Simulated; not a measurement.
Theory: DFT PBE, scalar-relativistic, plane waves, PAW. Settings: cutoff 420 eV, Γ-centred meshes spaced at most about 0.3 Å⁻¹, and about 0.25 Å⁻¹ or finer for metals (2π included), Gaussian smearing. No spin polarisation.

All energies are static (0 K, no zero-point motion).

Task: Which of these relaxed structures of BaZr2O3 is the lowest in energy?
A.

```
CELL_PARAMETERS angstrom
2.14824 -6.22533 0.00000
2.14824 6.22533 0.00000
0.00000 0.00000 8.01523
ATOMIC_POSITIONS crystal
Ba 0.47744 0.52256 0.75000
Ba 0.52256 0.47744 0.25000
Zr 0.16497 0.83503 0.54991
Zr 0.16497 0.83503 0.95009
Zr 0.83503 0.16497 0.45009
Zr 0.83503 0.16497 0.04991
O 0.66760 0.33241 0.53070
O 0.66760 0.33241 0.96930
O 0.33241 0.66760 0.46930
O 0.33241 0.66760 0.03070
O 0.00000 0.00000 0.50000
O 0.00000 0.00000 0.00000
```

B.

```
CELL_PARAMETERS angstrom
-2.04939 2.04939 6.34368
2.04939 -2.04939 6.34368
2.04939 2.04939 -6.34368
ATOMIC_POSITIONS crystal
Ba 0.01054 0.01054 0.00000
Zr 0.71630 0.71630 0.00000
Zr 0.30568 0.30568 0.00000
O 0.45920 0.45920 0.00000
O 0.18664 0.68664 0.50000
O 0.68664 0.18664 0.50000
```

C.

```
CELL_PARAMETERS angstrom
2.16576 -6.46275 0.00000
2.16576 6.46275 0.00000
0.00000 0.00000 3.70879
ATOMIC_POSITIONS crystal
Ba 0.00000 0.00000 0.50000
Zr 0.66468 0.33532 0.00000
Zr 0.33532 0.66468 0.00000
O 0.16698 0.83302 0.00000
O 0.83302 0.16698 0.00000
O 0.50000 0.50000 0.00000
```

D.

```
CELL_PARAMETERS angstrom
3.38589 0.00000 0.00000
-1.69294 2.93226 0.00000
0.00000 0.00000 8.70477
ATOMIC_POSITIONS crystal
Ba 0.00000 0.00000 0.00000
Zr 0.33333 0.66667 0.35977
Zr 0.66667 0.33333 0.64023
O 0.00000 0.00000 0.50000
O 0.66667 0.33333 0.22676
O 0.33333 0.66667 0.77324
```

Result: A. The next of these, C, lies 25 meV/atom higher. Forms: A Cmcm; C Cmmm; B I4mm; D P-3m1. Counting O atoms around Ba and Zr (those within 1.25 times the shortest such distance or 1.15 times the sum of covalent radii; a plus sign parts nearer from farther groups; a slash parts the counts of unlike sites): A has Ba 8, Zr 4; C has Ba 8, Zr 4; B has Ba 8, Zr 4/1+4; D has Ba 6, Zr 6. Origin: A, invented, then shaken at random and relaxed again; B, C and D, invented.

For metals, differences of a few meV/atom aren't resolved. Cells relaxed within their symmetry can be saddle points. Some types were kept out of the candidates beforehand, so the set may lack a known form.
